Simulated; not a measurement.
The system is MgSe.

```xyz
2
Lattice="3.4480 0.0000 0.0000 0.0000 3.4480 0.0000 0.0000 0.0000 3.4480" Properties=species:S:1:pos:R:3 pbc="T T T"
Mg    0.0000    0.0000    0.0000
Se    1.7240    1.7240    1.7240
```

The cell was built by a generator and needn't be a form met in nature.

- Program: an electronic-structure code
- Task: single point
- Functional: PBE
- Potentials or basis: built-in PAW
- Cutoff: 420 eV (not typed: the program's choice for these potentials)
- k mesh: 8 × 8 × 8
- Occupations: fermi-dirac, width 0.05 eV
- Spin: no spin polarisation

On this cell: pressure 0.0 GPa; largest force zero by symmetry; band gap on the k mesh none (metal or under the smearing width).

The same run follows on a disturbed copy (atoms moved at random, drawn with an rms of 0.05 Å):

```
CELL_PARAMETERS angstrom
3.44798 0.00000 0.00000
0.00000 3.44798 0.00000
0.00000 0.00000 3.44798
ATOMIC_POSITIONS crystal
Mg 0.99747 0.00151 0.01901
Se 0.49335 0.50487 0.49074
```

Q: What does the disturbed cell give?

A: The energy (extrapolated to zero smearing) moves by -0.3 meV/atom; pressure 0.1 GPa; largest force 0.011 eV/Å; band gap on the k mesh none (metal or under the smearing width).

Forces in eV/Å, atoms in the order of the input:
```
Mg   0.001 -0.001  0.011
Se  -0.001  0.001 -0.011
```

Of two timed runs behind this (PBE single point; inputs of 2 atoms), the shorter needed 0.9 s of wall time and the longer 9.6 s, on one thread of Intel Xeon at 2.3 GHz. Launch command: `dft run input.yaml --threads 1 --pin off --max-ram 3584MiB --backend cpu --events-out ev --progress --plain --runs-dir out`. The hosts were shared with other jobs. The program was a development build.
